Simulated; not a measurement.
## How far is PAW off for SbAs?

```yaml
crystal:
  lattice:
    - [4.93354, 0.00000, 0.00000]
    - [-2.46677, 4.27257, 0.00000]
    - [0.00000, 0.00000, 6.21861]
  atoms:
    - { symbol: Sb, position: [0.33333, 0.66667, 0.97119] }
    - { symbol: Sb, position: [0.66667, 0.33333, 0.47119] }
    - { symbol: As, position: [0.33333, 0.66667, 0.40481] }
    - { symbol: As, position: [0.66667, 0.33333, 0.90481] }
```

Atom numbers follow the list: Sb1, Sb2, As3, As4.

The structure comes from a relaxation in the same program, started in the wurtzite type, and has space group P6_3mc. Whether it is a known phase or the ground state wasn't checked.

No spin–orbit coupling, which matters for the heavy atoms here.

Levels of theory: DFT, PBE, PAW with the program's default frozen-core files, scalar-relativistic; DFT, PBE, all-electron LAPW, scalar-relativistic.

For PAW: a Γ-centred 10×10×5 k mesh, Fermi–Dirac smearing of 0.05 eV, cutoff 420 eV, no spin polarisation. LAPW targets a basis error of 1 meV/atom. The runs share mesh, smearing and spin set-up. Plane-wave (PAW) pressures include the program's estimate of the Pulay term.

Stress and pressure are positive in compression.

Levels count from the Fermi level.

PAW results:

```json
{"quantity": "pressure (GPa)", "PAW": "0.02"}
{"quantity": "highest filled level at M (eV)", "PAW": "-0.776"}
{"quantity": "lowest empty level at M (eV)", "PAW": "1.636"}
{"quantity": "highest filled level at L (eV)", "PAW": "-1.465"}
{"quantity": "lowest empty level at L (eV)", "PAW": "0.442"}
{"quantity": "highest filled level at K (eV)", "PAW": "-0.278"}
{"quantity": "lowest empty level at K (eV)", "PAW": "1.450"}
```

Problem. What does full-potential LAPW give for the same quantities?

Solution. 
| quantity | LAPW |
| --- | --- |
| pressure (GPa) | 0.03 |
| highest filled level at M (eV) | -0.775 |
| lowest empty level at M (eV) | 1.636 |
| highest filled level at L (eV) | -1.465 |
| lowest empty level at L (eV) | 0.442 |
| highest filled level at K (eV) | -0.278 |
| lowest empty level at K (eV) | 1.451 |

Timing: of two timed runs behind this (inputs of 4 atoms), the shorter needed 70 s of wall time and the longer 2.9 min, on one thread (processor not recorded). The program was a development build.
